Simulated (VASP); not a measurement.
Input of a VASP 6.6.1 run:

Contents of INCAR:

```
PREC     = Accurate       # precision mode
ENCUT    = 450            # plane-wave cutoff, eV
EDIFF    = 1E-6           # SCF threshold, eV
ISMEAR   = 0              # smearing method
SIGMA    = 0.03           # smearing width, eV
LREAL    = F              # projectors in reciprocal space
LASPH    = T              # aspherical terms in the spheres
NELM     = 60             # most SCF steps
ALGO     = Fast           # electronic algorithm
ISIF     = 2              # what is computed and relaxed
LWAVE    = F              # write WAVECAR
LCHARG   = F              # write CHGCAR
IBRION   = 2              # ionic algorithm
NSW      = 40             # ionic steps
EDIFFG   = -0.01          # ionic threshold
KPAR     = 4
```

File KPOINTS:

```
regular mesh
0
Gamma
  8 8 1
```

POSCAR

```
Si12H3C20
1.0
    4.6215000000      2.6682242691      0.0000000000
    0.0000000000      5.3364485381      0.0000000000
    0.0000000000      0.0000000000     34.2840000000
Si C H
12 20 3
Selective dynamics
Direct
    0.0000000000      0.0000000000      0.5916462490  T T T
    0.3333333333      0.3333333333      0.5916462490  T T T
    0.6666666667      0.6666666667      0.5916462490  T T T
    0.3333333333      0.0000000000      0.5182009100  T T T
    0.6666666667      0.3333333333      0.5182009100  T T T
    0.0000000000      0.6666666667      0.5182009100  T T T
    0.6666666667      0.0000000000      0.4447555711  T T T
    1.0000000000      0.3333333333      0.4447555711  T T T
    0.3333333333      0.6666666667      0.4447555711  T T T
    0.0000000000      0.0000000000      0.3713102322  F F F
    0.3333333333      0.3333333333      0.3713102322  F F F
    0.6666666667      0.6666666667      0.3713102322  F F F
    0.3333333333      0.0000000000      0.5732703302  T T T
    0.6666666667      0.3333333333      0.5732703302  T T T
    0.0000000000      0.6666666667      0.5732703302  T T T
    0.6666666667      0.0000000000      0.4998249912  T T T
    1.0000000000      0.3333333333      0.4998249912  T T T
    0.3333333333      0.6666666667      0.4998249912  T T T
    0.0000000000      0.0000000000      0.4263796523  T T T
    0.3333333333      0.3333333333      0.4263796523  T T T
    0.6666666667      0.6666666667      0.4263796523  T T T
    0.3333333333      0.0000000000      0.3529343134  F F F
    0.6666666667      0.3333333333      0.3529343134  F F F
    0.0000000000      0.6666666667      0.3529343134  F F F
    0.0000000000      0.0000000000      0.6558161241  T T T
    0.1666666667      0.1666666667      0.6558161241  T T T
    0.0000000000      0.5000000000      0.6558161241  T T T
    0.1666666667      0.6666666667      0.6558161241  T T T
    0.5000000000      0.0000000000      0.6558161241  T T T
    0.6666666667      0.1666666667      0.6558161241  T T T
    0.5000000000      0.5000000000      0.6558161241  T T T
    0.6666666667      0.6666666667      0.6558161241  T T T
    0.3333333333      0.0000000000      0.3208493758  F F F
    0.6666666667      0.3333333333      0.3208493758  F F F
    0.0000000000      0.6666666667      0.3208493758  F F F
```

Potentials or basis: VASP PAW LDA potentials, release 64 (Si, C, H).

The run is started by

```bash
$ cat potpaw_LDA.64/Si/POTCAR potpaw_LDA.64/C/POTCAR potpaw_LDA.64/H/POTCAR > POTCAR
$ mpirun -np 4 vasp_std > vasp.out
```

Estimate the band gap on the k mesh.

none (metal or under the smearing width).

What does it give for the energy gained by relaxing?

31.5 meV/atom.

Final structure:
```
Si C H
1.0
     4.62150    2.66822    0.00000
     0.00000    5.33645    0.00000
     0.00000    0.00000   34.28400
Si C H
12 20 3
Cartesian
  0.0000 0.0000 20.2424
  1.5405 2.6682 19.9160
  3.0810 5.3364 20.2424
  1.5405 0.8905 17.6992
  3.0801 3.5571 17.6992
  0.0009 3.5571 17.6992
  3.0817 7.1149 15.2178
  4.6208 4.4467 15.2178
  1.5405 4.4478 15.2178
  0.0000 0.0000 12.7300
  1.5405 2.6682 12.7300
  3.0810 5.3364 12.7300
  1.5405 6.1943 19.6135
  3.1083 3.5734 19.6135
  4.5942 6.2416 19.6135
  3.0820 7.1147 17.1053
  4.6205 4.4464 17.1053
  1.5405 4.4482 17.1053
  0.0000 0.0000 14.6058
  1.5405 2.6682 14.6047
  3.0810 5.3364 14.6058
  1.5405 0.8894 12.1000
  3.0810 3.5576 12.1000
  0.0000 3.5576 12.1000
  0.0000 0.0000 22.2349
  0.7979 1.3853 22.5089
  0.0581 2.6666 22.5089
  0.8007 3.9528 22.5089
  2.2831 1.3853 22.5089
  3.0229 2.6666 22.5089
  2.2803 3.9528 22.5089
  3.0810 5.3364 22.2349
  1.5405 0.8894 11.0000
  3.0810 3.5576 11.0000
  0.0000 3.5576 11.0000
```

The LDA relaxation behind this (35 atoms in its input) took 2.2 h (wall time) on 4 MPI ranks of Intel Xeon Platinum 8259CL (Skylake/Cascade Lake). The host was shared with other jobs.
